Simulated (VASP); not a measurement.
# SiC: deformation potentials

SiC, F-43m (no. 216), 2 atoms in the cell. PBE, deformation potentials by finite strains; PAW potentials Si, C (PBE set).

Variation: hydrostatic, xx deformation; Step (strain; for the hydrostatic kind the relative change of volume): 0.01; Strains: hydrostatic, xx.

## Input

INCAR.step1:
```
PREC = Accurate
ENCUT = 520
EDIFF = 1E-8
LREAL = False
LASPH = True
LWAVE = False
LCHARG = False
ALGO = Normal
NELM = 100
ISMEAR = 0
SIGMA = 0.01
EFERMI = MIDGAP
GGA = PE
IBRION = 2
ISIF = 3
NSW = 60
EDIFFG = -0.001
```

INCAR.step2, as INCAR.step1 but for:
```
- IBRION = 2
- ISIF = 3
- NSW = 60
- EDIFFG = -0.001
+ ISYM = 0
+ NBANDS = 12
```

INCAR.step3, as INCAR.step2 but for:
```
- ISYM = 0
+ ICORELEVEL = 1
```

INCAR.step5, as INCAR.step3 but for:
```
- ICORELEVEL = 1
- NBANDS = 12
+ IBRION = 2
+ ISIF = 2
+ NSW = 40
+ EDIFFG = -0.001
```

KPOINTS.step1:
```
k-points
0
Gamma
  12 12 12
```

KPOINTS.step2:
```
k-points
0
Gamma
  14 14 14
```

KPOINTS.step3:
```
k-points
0
Gamma
  9 9 9
```

KPOINTS_OPT:
```
Gamma, valence top, conduction bottom
5
Reciprocal
 0.0000000000  0.0000000000  0.0000000000 1
 0.0000000000  0.0000000000  0.0000000000 1
 0.5000000000  0.5000000000  0.0000000000 1
 0.0000000000  0.5000000000  0.5000000000 1
 0.5000000000  0.0000000000  0.5000000000 1
```

POSCAR.step1:
```
SiC
1.0
    0.0000000000      2.1790000000      2.1790000000
    2.1790000000      0.0000000000      2.1790000000
    2.1790000000      2.1790000000      0.0000000000
Si C
1 1
Direct
    0.0000000000      0.0000000000      0.0000000000
    0.7500000000      0.7500000000      0.7500000000
```

POSCAR.step2:
```
Si C
 1.0000000000000000
     0.0000000000000000    2.1897023080201286    2.1897023080201286
     2.1897023080201286   -0.0000000000000000    2.1897023080201286
     2.1897023080201286    2.1897023080201286   -0.0000000000000000
 Si  C
   1   1
Direct
  0.0000000000000000  0.0000000000000000 -0.0000000000000000
  0.7500000000000000  0.7500000000000000  0.7500000000000000
```

POSCAR.step3:
```
Si C
 1.0000000000000000
     0.0000000000000000    2.1824154518341259    2.1824154518341259
     2.1824154518341259   -0.0000000000000000    2.1824154518341259
     2.1824154518341259    2.1824154518341259   -0.0000000000000000
 Si  C
   1   1
Direct
  0.0000000000000000  0.0000000000000000 -0.0000000000000000
  0.7500000000000001  0.7500000000000001  0.7500000000000000
```

POSCAR.step4:
```
Si C
 1.0000000000000000
     0.0000000000000000    2.1970134942543034    2.1970134942543034
     2.1970134942543034   -0.0000000000000000    2.1970134942543034
     2.1970134942543034    2.1970134942543034   -0.0000000000000000
 Si  C
   1   1
Direct
  0.0000000000000000  0.0000000000000000 -0.0000000000000000
  0.7500000000000000  0.7500000000000000  0.7500000000000000
```

POSCAR.step5:
```
Si C
 1.0000000000000000
     0.0000000000000000    2.1897023080201286    2.1897023080201286
     2.1678052849399272    0.0000000000000000    2.1897023080201286
     2.1678052849399272    2.1897023080201286    0.0000000000000000
 Si  C
   1   1
Direct
  0.0000000000000000  0.0000000000000000  0.0000000000000000
  0.7500000000000000  0.7500000000000000  0.7500000000000000
```

POSCAR.step6:
```
Si C
   1.00000000000000
     0.0000000000000000    2.1897023080201286    2.1897023080201286
     2.1678052849399272    0.0000000000000000    2.1897023080201286
     2.1678052849399272    2.1897023080201286    0.0000000000000000
  Si              C
     1     1
Direct
     0.0000000000000000    0.0000000000000000    0.0000000000000000
     0.7500000000000000    0.7500000000000000    0.7500000000000000
```

POSCAR.step7:
```
Si C
 1.0000000000000000
     0.0000000000000000    2.1897023080201286    2.1897023080201286
     2.2115993311003299    0.0000000000000000    2.1897023080201286
     2.2115993311003299    2.1897023080201286    0.0000000000000000
 Si  C
   1   1
Direct
  0.0000000000000000  0.0000000000000000 -0.0000000000000000
  0.7500000000000000  0.7499999999999998  0.7500000000000000
```

POSCAR.step8:
```
Si C
   1.00000000000000
     0.0000000000000000    2.1897023080201286    2.1897023080201286
     2.2115993311003299    0.0000000000000000    2.1897023080201286
     2.2115993311003299    2.1897023080201286    0.0000000000000000
  Si              C
     1     1
Direct
     0.0000000000000000    0.0000000000000000    0.0000000000000000
     0.7500000000000000    0.7500000000000000    0.7500000000000000
```

Commands (each step's output is kept before the next begins):
```
cat potpaw_PBE.64/Si/POTCAR potpaw_PBE.64/C/POTCAR > POTCAR
cp INCAR.step1 INCAR
cp KPOINTS.step1 KPOINTS
cp POSCAR.step1 POSCAR
mpirun -np 2 vasp_std > vasp.out
cp CONTCAR POSCAR
cp INCAR.step2 INCAR
cp KPOINTS.step2 KPOINTS
cp POSCAR.step2 POSCAR
mpirun -np 2 vasp_std > vasp.out
cp INCAR.step3 INCAR
cp KPOINTS.step3 KPOINTS
cp POSCAR.step3 POSCAR
mpirun -np 2 vasp_std > vasp.out
cp POSCAR.step4 POSCAR
mpirun -np 2 vasp_std > vasp.out
cp INCAR.step5 INCAR
cp POSCAR.step5 POSCAR
mpirun -np 2 vasp_std > vasp.out
cp INCAR.step3 INCAR
cp POSCAR.step6 POSCAR
mpirun -np 2 vasp_std > vasp.out
cp INCAR.step5 INCAR
cp POSCAR.step7 POSCAR
mpirun -np 2 vasp_std > vasp.out
cp INCAR.step3 INCAR
cp POSCAR.step8 POSCAR
mpirun -np 2 vasp_std > vasp.out
```

## Result

- Gap deformation potential per relative change of volume (eV): 0.91
- The same for the direct gap at Gamma per relative change of volume (eV): -11.70
- Gap deformation potential per strain xx, mean over the states that are equal without strain (eV): 0.91

Shift of the valence top, mean over its states that are equal at rest, against the deepest core levels (eV):

| k point | per relative change of volume | per strain xx |
|---|---|---|
| 0.000 0.000 0.000 | 5.39 | 5.38 |

Shift of the conduction bottom, mean over its states that are equal at rest, against the deepest core levels (eV):

| k point | per relative change of volume | per strain xx |
|---|---|---|
| 0.500 0.500 0.000 | 6.29 | 3.30 |
| 0.000 0.500 0.500 | 6.29 | 12.27 |
| 0.500 0.000 0.500 | 6.29 | 3.30 |

Limits: Shifts of single edges take the deepest core levels as the reference, which a strain moves a little too.

VASP 6.6.1 took 81 s on 2 cores (Intel Xeon 6975P-C (Granite Rapids)), a shared host.
